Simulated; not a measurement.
**Pt, simple cubic: geometry optimisation**

Theory: DFT, LDA (PW92), plane waves (420 eV) with PAW, scalar-relativistic. The PAW files were generated under PBE, with cores re-solved for the functional.

k-point mesh 12×12×12, Fermi-Dirac smearing 0.1 eV, no spin polarisation. Cell and atoms relax.

Starting structure:

```
Pt
1.0
     2.53562    0.00000    0.00000
     0.00000    2.53562    0.00000
     0.00000    0.00000    2.53562
Pt
1
Direct
  0.00000 0.00000 0.00000
```

Problem. What cell does the relaxation end in?

Solution. Pm-3m with a = 2.570 Å; 16.98 Å³ per atom against 16.30 at the start (4.2 %).

Problem. How much energy does the relaxation gain?

Solution. 21.3 meV per atom.

Cost: the run behind this took 2.6 s of wall time on 2 threads of Arm Neoverse V2. The host was shared with other jobs. The program was a development build.
